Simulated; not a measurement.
Method: DFT PBE, scalar-relativistic, plane waves, PAW. Settings: cutoff 420 eV, Γ-centred meshes spaced at most about 0.3 Å⁻¹, and about 0.25 Å⁻¹ or finer for metals (2π included), Gaussian smearing. No spin polarisation in the final relaxations.

All energies are static (0 K, no zero-point motion). All come from trial cells, and lower structures may exist.

**Question.** Which of these relaxed structures of Li3P is the lowest in energy?
A.

```
CELL_PARAMETERS angstrom
2.93222 0.00000 0.00000
-1.46611 2.53937 0.00000
0.00000 0.00000 9.04277
ATOMIC_POSITIONS crystal
Li 0.66667 0.33333 0.00000
Li 0.00000 0.00000 0.70495
Li 0.00000 0.00000 0.29505
P 0.66667 0.33333 0.50000
```

B.

```
CELL_PARAMETERS angstrom
3.83070 0.00000 0.00000
0.00000 3.83070 0.00000
0.00000 0.00000 3.83070
ATOMIC_POSITIONS crystal
Li 0.00000 0.50000 0.50000
Li 0.50000 0.50000 0.00000
Li 0.50000 0.00000 0.50000
P 0.00000 0.00000 0.00000
```

**Answer.** B. It has the Cu3Au (L1_2) type, space group Pm-3m (No. 221); the next, A, with space group P-6m2 (No. 187), lies 257 meV/atom higher. Counting Li atoms around P (those within 1.25 times the shortest such distance or 1.15 times the sum of covalent radii), the lowest has P 12 and the next has P 6.

Cells relaxed within their symmetry can be saddle points. The part of the Crystallography Open Database at hand lists Li3P in space group No. 194, which no cell shown has. Some candidate types were left out of the draw beforehand, so a known form may be missing.

Cost: of two of the runs behind this (PBE cell relaxation; inputs of 4 atoms), the shorter took 12 s of wall time and the longer 85 s, on one thread of Arm Neoverse V1. Launch command: `dft run input.yaml --threads 1 --pin off --max-ram 2048MiB --backend cpu --events-out ev --progress --plain --runs-dir out`. The hosts were shared, so the times are rough. The program was a development build.
